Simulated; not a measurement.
# ThN (PbO type): equation of state

An exercise on one series of results from a longer session: the logs are not shown, and one member is left open.

Computed with an electronic-structure code (DFT PBE, scalar-relativistic, plane waves, PAW, unless a step's input says otherwise).

1 further run of the same task is left out (it didn't finish).

### The system as given

The structure is tetragonal, space group P4/nmm (No. 129). The conventional cell has a = 4.162 Å, b = 4.162 Å, c = 5.958 Å, α = 90.00°, β = 90.00°, γ = 90.00°. Th (site symmetry 4mm) is surrounded by 4 N at 2.35 Å. N (site symmetry -4m2) is surrounded by 4 Th at 2.35 Å.

Structure file:

```cif
data_structure
_symmetry_space_group_name_H-M 'P4/nmm:1'
_symmetry_Int_Tables_number 129
_cell_length_a 4.1615
_cell_length_b 4.1615
_cell_length_c 5.9580
_cell_angle_alpha 90.000
_cell_angle_beta 90.000
_cell_angle_gamma 90.000
_cell_volume 103.18
loop_
_atom_site_label
_atom_site_type_symbol
_atom_site_symmetry_multiplicity
_atom_site_Wyckoff_symbol
_atom_site_fract_x
_atom_site_fract_y
_atom_site_fract_z
_atom_site_occupancy
Th1 Th 2 c 0.50000 0.00000 0.18399 1
N1 N 2 a 0.00000 0.00000 0.00000 1
```

An earlier run at PBE left this cell at 25.796 Å³/atom and 0.00 GPa (8×8×6 mesh).

Volume factors to run: 0.980, 1.020, 0.960, 1.040, 1.070, 1.100, 0.945.

The first run:

File input.yaml:

```yaml
crystal:
  lattice:
    - [4.1336052104, 0.0, 0.0]
    - [0.0, 4.1336052104, 0.0]
    - [0.0, 0.0, 5.9180171968]
  atoms:
    - { symbol: Th, position: [0.5, 0.0, 0.1839852971] }
    - { symbol: Th, position: [0.0, 0.5, 0.8160147029] }
    - { symbol: "N", position: [0.0, 0.0, 0.0] }
    - { symbol: "N", position: [0.5, 0.5, 0.0] }
basis:
  ecutwfc: 420
  ecutrho_ratio: 4
kpoints:
  mp_grid: { grid: [8, 8, 6] }
hamiltonian:
  xc: pbe
scf:
  occupations: { method: gaussian, width: 0.05 }
output:
  forces: true
  stress: true
  eigenvalues: true
relax:
  f_tol: 0.01
  max_steps: 40
  cell: { stress_tol: 0.1, fix: [volume] }
```

Run with:

```
$ dft run input.yaml --threads 2 --pin off --max-ram 3072MiB --backend cpu --events-out ev --progress --plain --runs-dir out
```

Among the steps run: At 0.980 of the relaxed volume; At 1.020 of the relaxed volume; Scaling the volume by 0.960; At 1.040 of the relaxed volume; At 1.070 of the relaxed volume; Scaling the volume by 1.100; Volume × 0.945.

One table of the session follows, with a row left open; its other results are not shown here.

It belongs to the step «The fit». 

```
volume (Å³/atom)  energy (meV/atom)  pressure (GPa)
          24.377              12.23            2.79
          24.764               6.42            1.98
          25.280               1.63            0.96
          25.796               0.00            0.00
          26.312               1.36           -0.87
          26.828               5.38           -1.64
          27.601                  ?               ?
          28.375              30.30           -3.43
```

**Question.** Estimate the row for volume (Å³/atom) = 27.601.

Worked estimate for «energy (meV/atom)». A straight line through the neighbours (26.828, 5.38) and (28.375, 30.30) gives 5.38 + (30.30 − 5.38) × (27.601 − 26.828) / (28.375 − 26.828) = 17.83; a parabola fitted to 3 rows on both sides gives 15.42.

As computed: energy (meV/atom): 15.70; pressure (GPa): -2.64. In «energy (meV/atom)» the line misses by +2.13 and the parabola by -0.28.

Wall-clock times with 4 atoms in the input, where recorded: PBE fixed-volume relaxation (7 runs), 26 to 32 s each; PBE single point, 41 s. They ran on 2 threads of Arm Neoverse V1. This isn't a like-for-like benchmark. The hosts were shared, so the times are rough. The program was a development build.
